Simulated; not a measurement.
# Ba3V2O8 — ¹⁷O NMR of the central transition

Cell: a structure deposited in the COD, its atoms then relaxed with PBE in this cell.

```cif
data_Ba3V2O8
_symmetry_space_group_name_H-M 'R-3m:H'
_symmetry_Int_Tables_number 166
_cell_length_a 5.7733
_cell_length_b 5.7733
_cell_length_c 21.3390
_cell_angle_alpha 90.000
_cell_angle_beta 90.000
_cell_angle_gamma 120.000
loop_
_atom_site_label
_atom_site_type_symbol
_atom_site_symmetry_multiplicity
_atom_site_Wyckoff_symbol
_atom_site_fract_x
_atom_site_fract_y
_atom_site_fract_z
Ba1 Ba 3 a 0.0000 0.0000 0.0000
Ba2 Ba 6 c 0.0000 0.0000 0.7947
V V 6 c 0.0000 0.0000 0.4070
O6 O 18 h 0.3244 0.1622 0.4344
O12 O 6 c 0.0000 0.0000 0.3271
```

One atom of each set is listed; the run and its k-mesh use a cell of 13 atoms with edges of 7.86, 7.86, 7.86 Å.

Level of theory: DFT, r2SCAN, plane waves and PAW, scalar-relativistic, 500 eV cutoff, Γ-centred 5×5×5 k-points, Fermi–Dirac smearing 0.02 eV.

¹⁷O has I = 5/2 and Q = -25.58 mb (Pyykkö 2018); at 9.4 T its Larmor frequency is ν₀ = 54.3 MHz. Only the quadrupole interaction is simulated: positions count from each site's isotropic chemical shift, and J coupling is left out, as are shift anisotropy and dipolar coupling, which fast spinning averages.

The O sites: O6 (6 atoms; 1 V at 1.72 Å; also 4 Ba at 2.75–2.94 Å); O12 (2 atoms; 1 V at 1.71 Å; also 4 Ba at 2.60–3.34 Å).

Fitted components of the simulated spectrum:

```csv
component,|C_Q| (MHz),η
A,0.456,0.00
B,1.15,0.37
```

(1) Which site most likely gives which component?

## Answers

(1) By the calculation, A is O12, B is O6. An axis of threefold or higher order runs through O12, so V_zz lies along it and η is zero.

The largest force is 0.4 eV/Å, so the atoms aren't at the calculated equilibrium and relaxing them would move these values.

The run took 30 s of wall time (30 s of CPU time) and 1.6 GiB at its peak, on 1 thread of Intel Xeon 6975P-C (Granite Rapids) (x86_64; 16 cores open to the job, memory cap 2.5 GiB, no GPU), a shared host with a load of 0.5 a core.
